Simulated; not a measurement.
The elements of this relaxed trial crystal are hidden behind letters.

```
lattice vectors (Å)
   3.8511    0.0000    0.0000
  -1.9255    3.3351    0.0000
   0.0000    0.0000   10.0815
fractional positions
X 0.0000 0.0000 0.0000
Z 0.3333 0.6667 0.7947
Z 0.3333 0.6667 0.2053
Z 0.6667 0.3333 0.3280
Z 0.6667 0.3333 0.6720
Z 0.0000 0.0000 0.5000
Q 0.3333 0.6667 0.0000
```

These are results of DFT PBE, scalar-relativistic, plane waves, PAW, not measurements. The final run on the 7-atom cell used 420 eV, a Γ-centred 12×12×4 mesh, 0.10 eV smearing and no spin polarisation.

| Item | Value |
| --- | --- |
| Space group | P-6m2 (No. 187) |
| Conventional cell | a = 3.851 Å, c = 10.081 Å |
| Volume per atom | 18.50 Å³ |
| Density | 5.15 g/cm³ |
| Energy over the elements | +0.12 eV/atom |
| Gap on the 12×12×4 mesh of the 7-atom cell | 0 eV (a metal) |

Energies are uncorrected and count from the elements' standard states at the same level.

**Question.** X is an s-block element of period 3, Z is a p-block element of period 4 and Q is a p-block element of period 2. Which elements are they?

**Answer.** X = Mg, Z = Ge, Q = N, so the formula is MgGe5N. Density times volume gives a mean mass of 5.15 × 18.50/1.6605 = 57.4 u per atom, and this set has 57.4 u. Around Mg lie 3 N at 2.22 Å; Ge on a site of symmetry 3m has 1 N at 2.07 Å and 3 Ge at 2.54 Å; N has 2 Ge at 2.07 Å and 3 Mg at 2.22 Å; 2 more sites not described. Other sets within the hints have nearly the same mass, so mass alone doesn't settle it; this one was computed.

A later test with randomly moved atoms came back to the same energy, though modes that don't fit the test's cell weren't probed.

Of two of the runs behind this (PBE cell relaxation; inputs of 7 atoms), the shorter took 46 s of wall time and the longer 4.2 min, on one thread of Arm Neoverse V1. Launch command: `dft run input.yaml --threads 1 --pin off --max-ram 2560MiB --backend cpu --events-out ev --progress --plain --runs-dir out`. The hosts were shared with other jobs. The program was a development build.
